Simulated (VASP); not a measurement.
**From an unnamed-code input to VASP: RbPbCl3 (cubic perovskite)**

Unnamed-code input

```yaml
crystal:
  lattice:
    - [5.6579630926, 0.0, 0.0]
    - [0.0, 5.6579630926, 0.0]
    - [0.0, 0.0, 5.6579630926]
  atoms:
    - { symbol: Rb, position: [0.0, 0.0, 0.0] }
    - { symbol: Pb, position: [0.5, 0.5, 0.5] }
    - { symbol: Cl, position: [0.5, 0.5, 0.0] }
    - { symbol: Cl, position: [0.5, 0.0, 0.5] }
    - { symbol: Cl, position: [0.0, 0.5, 0.5] }
kpoints:
  mp_grid: { grid: [4, 4, 4] }
  band_path:
    path: [[0.0, 0.0, 0.0], [0.0, 0.5, 0.0], [0.5, 0.5, 0.0], [0.5, 0.5, 0.5]]
    npoints: 1
hamiltonian:
  xc: pbe
scf:
  occupations: { method: fermi_dirac, width: 0.02 }
  n_extra_bands: 5
output:
  forces: true
  stress: true
  eigenvalues: true
```

Problem. Write VASP inputs for this cell and level of theory.

Solution. 

INCAR

```
LCHARG = .FALSE.
SIGMA = 0.02
GGA = PE
LREAL = .FALSE.
IBRION = -1
LASPH = .TRUE.
NELM = 120
NBANDS = 30
PREC = Accurate
NSW = 0
EDIFF = 1E-7
ISMEAR = -1
ENCUT = 520
ISIF = 2
LWAVE = .FALSE.
```

KPOINTS

```
KPOINTS created by Atomic Simulation Environment
0
Gamma
4 4 4
0 0 0
```

KPOINTS_OPT

```
special points
4
Reciprocal
0.0000000000 0.0000000000 0.0000000000 1
0.0000000000 0.5000000000 0.0000000000 1
0.5000000000 0.5000000000 0.0000000000 1
0.5000000000 0.5000000000 0.5000000000 1
```

POSCAR

```
Rb Pb Cl
 1.0000000000000000
     5.6579630926346454   -0.0000000000000000    0.0000000000000000
    -0.0000000000000000    5.6579630926346454    0.0000000000000000
     0.0000000000000000    0.0000000000000000    5.6579630926346454
 Rb  Pb  Cl
   1   1   3
Cartesian
 -0.0000000000000000  0.0000000000000000 -0.0000000000000000
  2.8289815463173222  2.8289815463173222  2.8289815463173222
  2.8289815463173222  2.8289815463173222  0.0000000000000000
  2.8289815463173222 -0.0000000000000000  2.8289815463173222
  0.0000000000000000  2.8289815463173222  2.8289815463173222
```

VASP ran with the recommended PBE PAW datasets (44 valence electrons in the cell). Other inputs would serve too.

```csv
,unnamed code,VASP
gap between bands v and c,2.08 eV,2.09 eV
least direct gap,2.08 eV,2.09 eV
pressure,0.7 GPa,0.7 GPa
```

The two codes use different PAW datasets and cutoffs. VASP's cell holds 44 valence electrons and the unnamed code's 44. The unnamed code's stress includes a Pulay correction; VASP's doesn't.

Run time: the PBE single point behind this (5 atoms in its input) took 76 s on one MPI rank of Intel Xeon Platinum 8488C. Command: `mpirun -np 1 vasp_std`. The host was shared with other jobs, which can slow a run.
